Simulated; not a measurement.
input.yaml

```yaml
crystal:
  lattice:
    - [-1.5273901785, 1.5273901785, 1.5273901785]
    - [1.5273901785, -1.5273901785, 1.5273901785]
    - [1.5273901785, 1.5273901785, -1.5273901785]
  atoms:
    - { symbol: Pt, position: [0.0, 0.0, 0.0] }
hamiltonian:
  xc: r2scan
  pseudopotentials:
    kind: paw
    paw:
      Pt: "pseudopotentials/Pt.paw"
basis:
  ecutwfc: 500
  fft_grid_basis: typed
kpoints:
  mp_grid: { grid: [16, 16, 16], shift: [0, 0, 0] }
magnetization:
  spin_polarized: false
scf:
  occupations: { method: fermi_dirac, width: 0.1 }
  lower_state_search: "off"
output:
  stress: true
```

Output

```
Engine: dft, x86_64-unknown-linux-gnu
Pseudopotentials: kind: paw
Pseudopotential: Pt, paw, valence charge 18, recommended cutoff 500 eV (meta_gga) 
Functional definition: r2SCAN
  parameter k0 = 0.174
  parameter k1 = 0.065
  parameter a1 = 4.9479
  exchange = r2scan_x(k0 = k0, k1 = k1, a1 = a1)
  correlation = r2scan_c
Crystal: 1 atoms, lattice volume = 14.253 Å³
Basis set: ecut = 500 eV, 369 PW (Γ), exchange–correlation on 80×80×80 points (64 copies of the dense FFT grid, shifted against one another)
Bands: 13, of which v1, the nominal top of the filled ones, is band 9 counted from 1 (8 counted from 0)
Symmetry: 48 space group operations
Space group: Im-3m (ITA 229), of the structure as read, at distance tolerance 2.4e-5 Å
k-points: 145 of 4096
Non-local potential: Pt, projectors of the file, l = 0: 3, l = 1: 2, l = 2: 2, l = 3: 1
PAW form: soft (Blöchl's): semilocal exchange-correlation on the pseudo side does not see the compensation charge
PAW frozen core: Pt, regenerated for the run's functional (the file was generated under x = pbe(κ = 0.804, μ = 0.2195149727645171), c = pbe(β = 0.06672455060314922))
PAW one-centre angular grid: Pt, 590 points (default); XC on 160 Gauss nodes
Initial density: superposition of atomic densities (neutral atoms: chi_scale 0, normalization atom), corrected by the library's trained network
Initial wavefunctions: pseudopotential atomic-orbital guess
Functional: x = r2scan, c = r2scan; τ floored in thin density (d = 2e-4 eV/Å³)
SCF iter   1: F=-12536.598865 eV  HF=-12536.602093 eV  |F-HF|=3.23e-3  |Δ(HF+E_count)|=         —  Δρ=1.47e-2  dr2=2.42e-2  dr2_τ=2.18e-2  ethr=1.77e-3  ⟨swp⟩=5.0  Hψ=10947  notcnv=0
SCF iter   2: F=-12536.608883 eV  HF=-12536.608374 eV  |F-HF|=5.08e-4  |Δ(HF+E_count)|=   6.28e-3  Δρ=5.00e-3  dr2=9.72e-4  dr2_τ=1.23e-3  ethr=1.35e-4  ⟨swp⟩=2.3  Hψ=4869  notcnv=0
SCF iter   3: F=-12536.609046 eV  HF=-12536.608945 eV  |F-HF|=1.01e-4  |Δ(HF+E_count)|=   5.70e-4  Δρ=2.48e-3  dr2=2.58e-4  dr2_τ=1.93e-5  ethr=5.40e-6  ⟨swp⟩=2.6  Hψ=3383  notcnv=0
SCF iter   4: F=-12536.609066 eV  HF=-12536.609048 eV  |F-HF|=1.75e-5  |Δ(HF+E_count)|=   1.03e-4  Δρ=9.81e-4  dr2=3.59e-5  dr2_τ=6.19e-6  ethr=1.44e-6  ⟨swp⟩=1.9  Hψ=3151  notcnv=0
SCF iter   5: F=-12536.609073 eV  HF=-12536.609072 eV  |F-HF|=1.32e-6  |Δ(HF+E_count)|=   2.40e-5  Δρ=2.06e-4  dr2=1.52e-6  dr2_τ=3.60e-7  ethr=1.99e-7  ⟨swp⟩=2.6  Hψ=3303  notcnv=0
SCF iter   6: F=-12536.609074 eV  HF=-12536.609074 eV  |F-HF|=1.67e-8  |Δ(HF+E_count)|=   1.61e-6  Δρ=3.88e-5  dr2=5.89e-8  dr2_τ=1.63e-8  ethr=5.56e-10  ⟨swp⟩=3.0  Hψ=7720  notcnv=0
SCF 1 converged in 6 iterations: F = -12536.609074 eV  dr2 = 5.89e-8
SCF converged after 6 iterations
Free energy (F): -12536.609074 eV
Harris-Foulkes:  -12536.609074 eV  (|F-HF|=1.67e-8)
Internal energy: -12536.576569 eV  (E = F + TS)
E sigma→0 (E₀):  -12536.592822 eV
Entropy (-TS):   -0.032504 eV (-32.504 meV/atom)
Fermi energy:    24.727251 eV
--- Per-component energies (eV) ---
  E_band       = -118.990630
  E_kinetic    = 641.675517
  E_local      = -1392.259059  (includes V_loc(G=0)·N_el)
  E_nonlocal   = 202.449166
  E_hartree    = 522.721662
  E_xc         = -251.457033
  E_vxc        = -339.422739  (∫ρ·V_xc dr)
  E_paw        = -9480.423041  (= ΣΔE_a)
  E_vpaw       = -298.503135  (= ΣTr[D̂ρ^β])
  E_aug_tail   = 0.000145  (compensation charges beyond the density's cutoff)
  E_vtau       = 21.621090  (kinetic-family band-sum trace: ∫τ·v_τ [+ j·A + Jᵃ·Aᵃ] dr)
  E_ewald      = -2779.052432
  E_core_change = -0.231494  (= ΣΔE_core)
  E_smearing   = -0.032504  (= −TS)
  E_closure    = 0.000000  (closes the sum)
  Σ components = -12536.609074   (vs F -12536.609074, Δ=0.00e0)
--- Stress (GPa, compression-positive) ---
       26.999722      -0.000000      -0.000000
       -0.000000      26.999722      -0.000000
       -0.000000       0.000000      26.999722
  P = ⅓ Tr σ = 26.9997 GPa (269.997 kbar)
```

Command:

```sh
dft run input.yaml --threads 1 --pin off --max-ram 3584MiB --backend cpu --events-out ev --progress --plain --runs-dir out
```

On 1 thread of Intel(R) Xeon(R) Platinum 8259CL CPU @ 2.50GHz (Skylake/Cascade Lake) (shared host) this took about 4.4 s of wall time and 4.4 s of CPU time.
